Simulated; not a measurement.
**Phonon spectrum of AlGaO3**

Method: DFT PBE, scalar-relativistic, plane waves, PAW. Cutoff 420 eV, 6×6×6 k-points (Γ-centred), fixed occupations. No spin polarisation. Phonons by linear response, acoustic sum rule imposed.

Equilibrium structure at this level:
```yaml
crystal:
  lattice:
    - [2.46450, 1.42288, 4.46667]
    - [-2.46450, 1.42288, 4.46667]
    - [0.00000, -2.84576, 4.46667]
  atoms:
    - { symbol: Al, position: [0.34887, 0.34887, 0.34887] }
    - { symbol: Al, position: [0.65113, 0.65113, 0.65113] }
    - { symbol: Ga, position: [0.14061, 0.14061, 0.14061] }
    - { symbol: Ga, position: [0.85939, 0.85939, 0.85939] }
    - { symbol: O, position: [0.26395, 0.55239, 0.94283] }
    - { symbol: O, position: [0.55239, 0.94283, 0.26395] }
    - { symbol: O, position: [0.94283, 0.26395, 0.55239] }
    - { symbol: O, position: [0.73605, 0.44761, 0.05717] }
    - { symbol: O, position: [0.44761, 0.05717, 0.73605] }
    - { symbol: O, position: [0.05717, 0.73605, 0.44761] }
```

The cell was found from a structure generator's guess, not taken from experiment. The q mesh is coarse, so values between its points are rough.

Force constants from linear response on a 2×2×2 q mesh.

(1) Is the structure dynamically stable on the q mesh?

(2) Give the frequencies (cm⁻¹) at the zone-boundary points of high symmetry (interpolated where a point lies off the q mesh).

Answers

(1) Yes, on this mesh: no mode is imaginary.

(2)
```csv
point,q,frequencies
T,-0.500 -0.500 -0.500,145 145 153 153 160 243 305 305 320 322 339 339 397 397 436 436 460 470 470 471 471 489 586 602 608 608 643 643 696 751
H2,-0.500 -0.234 -0.766,133 165 170 187 204 234 251 281 289 320 348 376 384 395 414 421 435 451 476 483 504 525 551 571 590 606 670 674 704 707
H0,-0.234 0.234 -0.500,133 165 170 187 204 234 251 281 289 320 348 376 384 395 414 421 435 451 476 483 504 525 551 571 590 606 670 674 704 707
L,0.000 0.000 -0.500,137 146 154 158 221 227 264 289 310 316 349 358 384 392 414 423 447 449 475 482 499 509 533 566 584 590 683 683 703 730
S0,0.000 0.367 -0.367,129 163 168 192 193 242 246 282 284 318 352 379 391 398 403 430 436 450 468 482 492 529 549 573 589 602 669 685 698 712
S2,-0.367 0.000 -0.633,129 163 168 192 193 242 246 282 284 318 352 379 391 398 403 430 436 450 468 482 492 529 549 573 589 602 669 685 698 712
F,-0.500 0.000 -0.500,132 166 171 197 204 232 233 289 304 321 336 363 381 387 410 426 431 444 475 500 505 541 554 583 586 619 653 681 683 714
```

Run time: the PBE phonon run behind this needed 42 min of wall time on one thread of Intel Xeon Platinum 8259CL (Skylake/Cascade Lake), with a peak memory of 1.9 GiB. Launch command: `dft run input.yaml --threads 1 --pin off --max-ram 2560MiB --backend cpu --events-out ev --progress --plain --runs-dir out`. The host was shared, and the program was a development build.
